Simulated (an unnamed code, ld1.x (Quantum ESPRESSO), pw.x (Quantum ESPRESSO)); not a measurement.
# From atom to crystal: ultrasoft potential for tantalum (Ta)

Ta (Z = 73), ultrasoft, made with ld1.x (Quantum ESPRESSO) 7.5 (PBE, scalar-relativistic). Core [Kr] 4d10 4f14 5s2, reference 5p6 5d3 6s2 6p0. Waves: 6s (bound): rcut 2.60, rcutus 3.10 bohr; 6s channel at 0.95 Ry: rcut 2.60, rcutus 3.10 bohr; 5p (bound): rcut 1.80, rcutus 2.10 bohr; 6p (bound, empty): rcut 1.80, rcutus 2.10 bohr; 5d (bound): rcut 2.15, rcutus 2.80 bohr; 5d channel at 0.2 Ry: rcut 2.15, rcutus 2.80 bohr. Local part: all-electron potential smoothed inside 2.80 bohr (lloc = -1). Core correction: Bessel-smoothed model core, default radius (core density twice the valence density). Augmentation charge: PSQ, inside the norm-conserving radii.

Crystal test: fcc Ta in pw.x 7.5, no spin, 13³ k-points, Fermi–Dirac smearing 0.01 Ry, cutoffs 45/360 Ry. The reference is all-electron LAPW (unnamed code) with the same functional, mesh and smearing; V0 and B0 come from Birch–Murnaghan fits to the pressures at five volumes. Errors are pseudo minus all-electron; Δ is the rms difference of the E(V) curves that follow from these fits, minima aligned, over ±6 % about the mean V0. Mesh and smearing are coarse, so the numbers serve the comparison and aren't converged zero-temperature values; the lattice is a test structure that the element need not adopt.

| V (Å³/atom) | P all-electron (GPa) | P pseudo (GPa) |
| --- | --- | --- |
| 17.984 | 9.60 | 12.10 |
| 18.458 | 4.06 | 6.36 |
| 18.931 | -0.85 | 1.26 |
| 19.404 | -5.22 | -3.27 |
| 19.878 | -9.10 | -7.31 |

All-electron: a0 = 4.224 Å (V0 = 18.84 Å³/atom), B0 = 188.4 GPa.

Pseudopotential: mean pressure error (GPa): +2.13; a0 (Å): 4.240; a0 error (%): +0.37; B0 error (%): -0.5; Δ (meV/atom): 8.7. The largest radius (3.10 bohr) exceeds half the bond length (2.83 bohr), so the spheres overlap, which is one possible source of error among others. Atomic configuration tests: test run stopped at test 4 of 7 (negative rho).

At the middle volume, how do free energy and pressure move when the wave cutoff is lowered (ecutrho held at 360 Ry)?

| cutoff (Ry) | shift of F (meV/atom) | shift of P (GPa) |
| --- | --- | --- |
| 20 | +603.7 | -8.12 |
| 27 | +101.8 | -4.92 |
| 36 | +8.8 | +0.34 |

The run at the middle volume (84 k-points, 9 iterations) took about 11 s on one core of a shared host (Neoverse-V1, 32 threads, 247 GiB, load 22).
